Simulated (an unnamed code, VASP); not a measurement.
## One calculation of Ge3N2, two programs

```
Ge N
1.0
     3.42630    0.00000    0.00000
     0.00000    3.42630    0.00000
     0.00000    0.00000    6.20632
Ge N
3 2
Direct
  0.00000 0.00000 0.00000
  0.50000 0.50000 0.50000
  0.00000 0.00000 0.50000
  0.50000 0.00000 0.83985
  0.00000 0.50000 0.16015
```

Change from the starting cell: ordered vacancies on the cation sites of antifluorite (P-4m2, No. 115).

Alike in both runs: functional PBE; k mesh 12 × 12 × 6; occupations gaussian, width 0.1 eV; no spin polarisation.

The unnamed code relaxed the structure, and its values are those at the end. VASP's run is a single point on that final structure, the one shown.

|  | VASP | unnamed code |
| --- | --- | --- |
| version | VASP 6.6.1 | unnamed code |
| potentials or method | VASP PAW PBE potentials, release 64 (Ge_d, N) | scalar-relativistic, plane waves, PAW |
| plane-wave cutoff (eV) | 520 | 420 |
| valence electrons in the cell | 52 | 52 |

```tsv
	VASP	unnamed code	unnamed code less VASP
gap on the k mesh at the Fermi level (eV)	none	none	-
pressure (GPa)	0.0	0.0	+0.03
```

A gap of «none» marks a metal or a gap that the smearing closes. The functional is the same, so the differences come from potentials, cutoffs and numerics.

Run times:

|  | unnamed code | VASP |
| --- | --- | --- |
| wall time | 95 s | not given |
| run on | 1 thread | 1 core |
| processor | Arm Neoverse V2 | Intel Xeon Platinum 8375C (Ice Lake) |
| launch command | `dft run input.yaml --threads 1 --pin off --max-ram 2048MiB --backend cpu --events-out ev --progress --plain --runs-dir out` | `mpirun -np 1 vasp_std > vasp.out` |

Each time is that of a single run on a shared host, so it is rough. The unnamed code's time covers its whole relaxation, of 5 steps. The unnamed code was a development build. These times show the scale of the cost.
